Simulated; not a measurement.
**Cs₂C: from a trial structure to a relaxed crystal**

Computed with DFT r2SCAN, scalar-relativistic, plane waves, PAW. Cutoff 500 eV, Γ-centred k mesh, Gaussian smearing, collinear spin, first started from parallel moments.

The start puts Cs₂C on the sites of a reported ThCu2 cell (P6/mmm, No. 191), with C in place of Th, Cs in place of Cu, at a guessed volume.

```
CELL_PARAMETERS angstrom
5.19015 0.00000 0.00000
-2.59508 4.49481 0.00000
0.00000 0.00000 4.09749
ATOMIC_POSITIONS crystal
Cs 0.33333 0.66667 0.50000
Cs 0.66667 0.33333 0.50000
C 0.00000 0.00000 0.00000
```

Steps on the 6×6×4 mesh (3 atoms). 5 of 5 steps are shown, and the free energy counts from the last. Trial steps that were taken back and renewals of the plane-wave basis can be among the rows.

| step | ΔF (meV/atom) | V (Å³/atom) | P (GPa) |
| --- | --- | --- | --- |
| 1 | 278.2 | 31.86 | 8.19 |
| 2 | 91.4 | 34.71 | 3.62 |
| 3 | 15.8 | 36.61 | 1.37 |
| 4 | 0.9 | 39.17 | 0.27 |
| 5 | 0.0 | 39.17 | 0.30 |

A final relaxation ran on a 12×12×12 mesh. The relaxed crystal, P6/mmm (No. 191):

Space group P6/mmm (No. 191). a = 5.896 Å, b = 5.896 Å, c = 4.031 Å, α = 90.00°, β = 90.00°, γ = 120.00°
```csv
atom,site,symmetry,x,y,z
Cs,2d,-6m2,0.3333,0.6667,0.5000
C,1a,6/mmm,0.0000,0.0000,0.0000
```

```
Volume per atom          : 40.45 Å³
Density                  : 3.80 g/cm³
Energy over the elements : 1.76 eV/atom
Gap on the 12×12×12 mesh : 0 eV (a metal)
Net moment per atom      : 0.67 μB
Largest site moment      : 2.01 μB
```

The zero of energy is the elements' standard structures at the same level; no fitted shifts are applied.

The final run used a 12×12×12 mesh on its 3-atom cell and 0.10 eV smearing. The k mesh leaves about 4 meV/atom of noise in metals. The magnetic state reached may not be the lowest.

Symmetry constrained the relaxation, so the result can be a saddle point.

Cost: 3 runs of about 3.7 core-minutes in all, on Intel Xeon 6975P-C (Granite Rapids) (shared hosts).